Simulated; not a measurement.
CdCl₂ (CdCl₂ type), relaxed with r2SCAN+rVV10, was run in a PAW code under altered settings. All numbers are computed, without spin polarisation but where a row says otherwise.

```xyz
3
Lattice="1.9161 1.1062 5.8236 -1.9161 1.1062 5.8236 0.0000 -2.2125 5.8236" Properties=species:S:1:pos:R:3 pbc="T T T"
Cd    0.0000    0.0000    0.0000
Cl    0.0000    0.0000    4.3877
Cl    0.0000    0.0000   13.0832
```

The base run's other keys:
```yaml
kpoints:
  mp_grid: { grid: [4, 4, 4] }
hamiltonian:
  xc: hse06
scf:
  occupations: { method: fixed }
  n_extra_bands: 4
```

It takes 13 iterations with 1453 plane waves at 420 eV and 13 k points, and leaves a mean stress of +1.33 GPa. The gap over this mesh is 4.924 eV. It ran on 4 threads of Arm Neoverse N1, with other jobs on the host.

Outcomes, with energy and stress as changes against the base:
```tsv
setting	outcome	ΔF (meV/atom)	Δ mean stress (GPa)	gap on the mesh (eV)	iterations	wall time
hamiltonian.xc: pbe0	converged	–	-0.1	5.649	14	22 s
PBE hybrid, exx coeff 1.0, omega 0.3 1/Å	converged	–	-2.5	8.508	21	32 s
PBE hybrid, exx coeff 0.05, omega 0.5 1/Å	converged	–	+1.1	3.673	10	22 s
PBE hybrid, exx coeff 1.0, omega 0.5 1/Å	converged	–	-1.8	6.813	23	30 s
PBE hybrid, exx coeff -0.2, omega 0.5 1/Å	refused	–	–	–	–	0.04 s
scf.occupations: methfessel_paxton 0.5	converged	0.0	0.0	4.924	13	22 s
```
A dash marks a value that wasn't obtained or can't be compared. Stress is positive in compression. The base took 21 s.

- hamiltonian.xc: pbe0. The mean stress moves by -0.1 GPa and the gap on the mesh by +0.726 eV (to 5.649). It's another functional on the same cell, so totals aren't comparable.
- PBE hybrid, exx coeff 1.0, omega 0.3 1/Å. That is 100 % exact exchange, screened with ω = 0.3 1/Å, against HSE06's 25 % screened at 0.208 1/Å. The mean stress moves by -2.5 GPa and the gap on the mesh by +3.584 eV (to 8.508). Totals of different functionals aren't comparable.
- PBE hybrid, exx coeff 0.05, omega 0.5 1/Å. That is 5 % exact exchange, screened with ω = 0.5 1/Å, against HSE06's 25 % screened at 0.208 1/Å. The mean stress moves by +1.1 GPa and the gap on the mesh by -1.251 eV (to 3.673). Totals of different functionals aren't comparable.
- PBE hybrid, exx coeff 1.0, omega 0.5 1/Å. That is 100 % exact exchange, screened with ω = 0.5 1/Å, against HSE06's 25 % screened at 0.208 1/Å. The mean stress moves by -1.8 GPa and the gap on the mesh by +1.889 eV (to 6.813). Totals of different functionals aren't comparable.
- PBE hybrid, exx coeff -0.2, omega 0.5 1/Å. The input is refused before any iteration. Error: invalid value for `hamiltonian.xc.exx.coeff`: must be finite and in (0, 1]; got -0.2

Within 1 meV an atom, 0.1 GPa and 0.005 eV of the base stay: scf.occupations: methfessel_paxton 0.5.

The runs are scalar-relativistic, without spin-orbit coupling.

The stress of a hybrid is loosely converged in these runs.

The meshes of the hybrids are coarse, so their gaps aren't converged to the digits shown.
